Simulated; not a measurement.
Si3Ge: stable or not

It was reached by relaxing an invented guess, and it needn't be the stable form of this composition.

Theory: DFT PBE, scalar-relativistic, plane waves, PAW. Settings of the last relaxation (4-atom cell): 420 eV, 10×10×6 k points, Gaussian smearing of 0.02 eV, no spin polarisation.

```xyz
4
Lattice="3.9124 0.0000 0.0000 0.0000 3.9124 0.0000 0.0000 0.0000 5.5321" Properties=species:S:1:pos:R:3 pbc="T T T"
Si    1.9562    1.9562    0.0000
Si    0.0000    1.9562    4.1815
Si    1.9562    0.0000    1.3505
Ge    0.0000    0.0000    2.7660
```

The zero of energy is the elements' standard structures at the same level; no fitted shifts are applied.

Q: These tests were run: energy against the elements; phonons on a 2×2×1 q mesh. What do they show?

A:

```csv
test,result
energy against the elements,+0.013 eV/atom
phonons on a 2×2×1 q mesh,no imaginary mode on the mesh
```

It fails none of these tests outright. Whether a mixture of other phases lies lower isn't tested here. Undecided within the accuracy: energy against the elements.

The run for the phonons used a 10×10×6 k mesh.

Wall times, where recorded: PBE single point (4 atoms), 3.5 s; PBE cell relaxation (2 runs, 4 atoms), 32 to 52 s each; PBE phonon run, 13 min. They ran on one thread of Intel Xeon Platinum 8259CL (Skylake/Cascade Lake). The times give a sense of scale, and aren't a controlled comparison. The hosts were shared, and the program was a development build.
